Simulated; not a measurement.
Two states of PdF2

```
Pd F
1.0
     5.23127    0.00000    0.00000
     0.00000    5.23127    0.00000
     0.00000    0.00000    3.43878
Pd F
2 4
Direct
  0.00000 0.00000 0.00000
  0.50000 0.50000 0.50000
  0.30400 0.30400 0.00000
  0.69600 0.69600 0.00000
  0.80400 0.19600 0.50000
  0.19600 0.80400 0.50000
```

Method: PBE, with U_eff = 2.08 eV on Pd d (all-electron-ortho-atomic projectors); PAW, plane waves to 420 eV, 5×5×7 Γ-centred mesh, fermi-dirac occupations (width 0.1 eV), atoms fixed.

State A: no moments (no spin polarisation). State B: Pd1 up, Pd2 down (collinear spin).

Problem. Which state is lower, and how do they differ?

Solution. State B is lower by 211.1 meV an atom at zero smearing; in free energy at this smearing B lies -198.3 meV an atom from A.

```csv
state,free energy (meV/atom),largest moment in a small sphere (μB),net moment (μB/cell),gap on mesh (eV),pressure (GPa),largest force (eV/Å)
A,198.3,0.00,0.00,metal,-6.7,0.20
B,0.0,1.34,0.00,1.41,-5.0,0.04
```

Origin: a known structure type with other elements, at an estimated volume, so it need not be a known compound.

Of two timed runs behind this (inputs of 6 atoms), the shorter took 42 s of wall time and the longer 68 s, on one thread (processor not recorded). The program was a development build.
